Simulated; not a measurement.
Level of theory: DFT PBE, scalar-relativistic, plane waves, PAW. Plane waves to 420 eV, a 4×4×4 mesh through Γ for the 8-atom cell and 0.02 eV Gaussian smearing; no spin polarisation.

The zero of energy is the elements' standard structures at the same level; no fitted shifts are applied.

Q: Propose a candidate for a cubic semiconductor made of Al, In and Sb, with a gap near 0.8 eV, a formation energy near −0.15 eV/atom and about 32 Å³ per atom, in a cell of 8 atoms. Its symmetry should be P-43m (No. 215).

A: Al3InSb4, space group P-43m (No. 215). Al has 4 Sb at 2.71 Å; around In lie 4 Sb at 2.83 Å; around Sb lie 3 Al at 2.71 Å and 1 In at 2.83 Å.

```
CELL_PARAMETERS angstrom
6.32336 0.00000 0.00000
0.00000 6.32336 0.00000
0.00000 0.00000 6.32336
ATOMIC_POSITIONS crystal
Al 0.50000 0.50000 0.00000
Al 0.50000 0.00000 0.50000
Al 0.00000 0.50000 0.50000
In 0.00000 0.00000 0.00000
Sb 0.74134 0.74134 0.74134
Sb 0.74134 0.25866 0.25866
Sb 0.25866 0.74134 0.25866
Sb 0.25866 0.25866 0.74134
```

* Volume per atom: 31.60 Å³
* Density: 4.48 g/cm³
* Energy over the elements: −0.152 eV/atom
* Gap on the 4×4×4 mesh of the 8-atom cell: 0.79 eV

The structure comes from a generated guess, relaxed at this level; another structure or a mixture of phases may lie lower. The answer needn't be unique; the calculation gave this one.

These runs have no spin–orbit coupling, which can matter for Sb. Kohn–Sham gaps at this level usually fall short of measured ones. The missing spin–orbit coupling can work the other way here. A later test with randomly moved atoms came back to the same energy, though modes that don't fit the test's cell weren't probed.

Wall-clock times with 8 atoms in the input, where recorded: PBE single point, 3.4 s; PBE cell relaxation (2 runs), 14 to 27 s each. They ran on one thread of AMD EPYC 9R45 (Zen 5). Launch command: `dft run input.yaml --threads 1 --pin off --max-ram 2560MiB --backend cpu --events-out ev --progress --plain --runs-dir out`. The times give a sense of scale, and aren't a controlled comparison. The hosts were shared, so the times are rough. The program was a development build.
